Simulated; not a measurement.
## Fe, simple cubic: geometry optimisation

Computed with an electronic-structure code, DFT, RPBE, plane waves (420 eV) with PAW, scalar-relativistic. (PAW data from PBE, frozen cores regenerated.)

k-point mesh 13×13×13, Fermi-Dirac smearing 0.05 eV, starting moments 2.50 μB. Cell and atoms relax.

Starting structure:

```yaml
crystal:
  lattice:
    - [2.3342634294, 0.0, 0.0]
    - [0.0, 2.3342634294, 0.0]
    - [0.0, 0.0, 2.3342634294]
  atoms:
    - { symbol: Fe, position: [0.0, 0.0, 0.0], spin: 2.5 }
hamiltonian:
  xc: rpbe
  pseudopotentials:
    kind: paw
    paw:
      Fe: "pseudopotentials/Fe.paw"
basis:
  ecutwfc: 420
  fft_grid_basis: typed
kpoints:
  mp_grid: { grid: [13, 13, 13], shift: [0, 0, 0] }
magnetization:
  spin_polarized: true
scf:
  occupations: { method: fermi_dirac, width: 0.05 }
relax:
  max_steps: 60
  f_tol: 0.01
  cell: {}
```

Problem. The pressure at the start is 12.2 GPa. By how much does the volume change?

Solution. From 12.72 to 13.83 Å³ per atom, 8.7 %. The final cell has a = 2.400 Å.

Problem. How much energy does the relaxation gain?

Solution. 38.8 meV per atom.

Path of the relaxation (the plane waves are chosen anew near the end, which can shift the energy a little):

```csv
step,E − E(final) (meV/atom),V (Å³/atom),P (GPa),max force (eV/Å)
0,38.76,12.719,12.22,0.000
1,9.69,13.254,5.56,0.000
2,0.87,13.737,0.73,0.000
3,0.73,13.812,0.09,0.000
4,0.73,13.823,0.00,0.000
5,0.00,13.823,0.05,0.000
6,0.00,13.830,0.00,0.000
7,0.00,13.830,0.00,0.000
```

Problem. Which magnetic state does it end in?

Solution. ferromagnetic, net 2.48 μB per atom; moments 2.47 μB.

Cost: the RPBE relaxation behind this needed 6.9 s on 2 threads of Intel Xeon 6975P-C (Granite Rapids). The host was shared with other jobs. The program was a development build.
